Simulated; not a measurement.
Computed with an electronic-structure code, DFT PBE, scalar-relativistic, plane waves, PAW. All cells share a 420 eV cutoff and Γ-centred k meshes spaced about 0.3 Å⁻¹ or finer (0.25 for metals, 2π included). Collinear spin where magnetic atoms keep a moment.

This relaxed NaLaMnMoO6 cell comes from a structure search over trial cells. It has opposed, unequal moments up to 1.7 μB.

```xyz
10
Lattice="0.0000 3.8626 3.8626 3.8626 0.0000 3.8626 3.8626 3.8626 0.0000" Properties=species:S:1:pos:R:3 pbc="T T T"
Na    1.9313    1.9313    1.9313
La    5.7939    5.7939    5.7939
Mn    3.8626    3.8626    3.8626
Mo    0.0000    0.0000    0.0000
O     1.9574    3.8626    3.8626
O     3.8626    3.8626    1.9574
O     3.8626    1.9574    3.8626
O     3.8626    5.7677    3.8626
O     3.8626    3.8626    5.7677
O     5.7677    3.8626    3.8626
```

Wave vectors count in units of this cell's reciprocal vectors.

Question: Is this structure dynamically stable, and if not, what does it turn into?

Answer: No. The phonons at Γ go imaginary, to 134i cm⁻¹ at q = (0.00, 0.00, 0.00). (Phonon run: 8×8×8 k mesh, Gaussian smearing of 0.10 eV.) With atoms moved at random and symmetry off, it falls by 14 meV/atom into Cm (No. 8). Conventional cell: a = 9.445 Å, b = 5.474 Å, c = 5.485 Å, β = 125.4°. Na is surrounded by 5 O at 2.42–2.54 Å, 2 O at 2.76 Å, 5 O at 2.93–3.06 Å, 4 Mn at 3.32–3.37 Å, 4 Mo at 3.32–3.37 Å and 6 La at 3.83–3.92 Å; La is surrounded by 5 O at 2.43–2.55 Å, 2 O at 2.76 Å, 5 O at 2.92–3.06 Å, 4 Mo at 3.33–3.37 Å, 4 Mn at 3.33–3.39 Å and 6 Na at 3.83–3.92 Å; Mn has 6 O at 1.94–1.95 Å, 4 Na at 3.32–3.37 Å and 4 La at 3.33–3.39 Å; around Mo lie 6 O at 1.96–1.98 Å, 4 Na at 3.32–3.37 Å and 4 La at 3.33–3.37 Å; around O on a site of symmetry 1 lie 1 Mn at 1.94 Å, 1 Mo at 1.97 Å, 1 Na at 2.54 Å, 1 La at 2.55 Å, 8 O at 2.72–2.81 Å, 1 La at 2.92 Å and 1 Na at 2.93 Å; 3 more sites not described.

```yaml
crystal:
  lattice:
    - [4.72242, -2.73688, 0.00000]
    - [4.72242, 2.73688, 0.00000]
    - [-3.17602, 0.00000, 4.47137]
  atoms:
    - { symbol: Na, position: [0.25021, 0.25021, 0.74459] }
    - { symbol: La, position: [0.75117, 0.75117, 0.25707] }
    - { symbol: Mn, position: [0.49918, 0.49918, 0.49917] }
    - { symbol: Mo, position: [0.00110, 0.00110, 0.00113] }
    - { symbol: O, position: [0.28503, 0.78106, 0.28520] }
    - { symbol: O, position: [0.78106, 0.28503, 0.28520] }
    - { symbol: O, position: [0.25187, 0.25187, 0.18775] }
    - { symbol: O, position: [0.74777, 0.74777, 0.81124] }
    - { symbol: O, position: [0.21883, 0.71407, 0.71525] }
    - { symbol: O, position: [0.71407, 0.21883, 0.71525] }
```

No Hubbard U is applied to the 3d shell of Mn. Phonons of metals hang on the k mesh and the smearing.

Wall times, where recorded: PBE phonon run, 2.5 min on 7 threads; PBE cell relaxation (2 runs, 10 atoms), 2 to 3.4 min each on 1 to 8 threads. They ran on AMD EPYC 9R45 (Zen 5). Launch command of the longest: `dft run input.yaml --threads 8 --pin off --max-ram 20480MiB --backend cpu --events-out ev --progress --plain --runs-dir out`. This isn't a like-for-like benchmark. The hosts were shared with other jobs. The program was a development build.
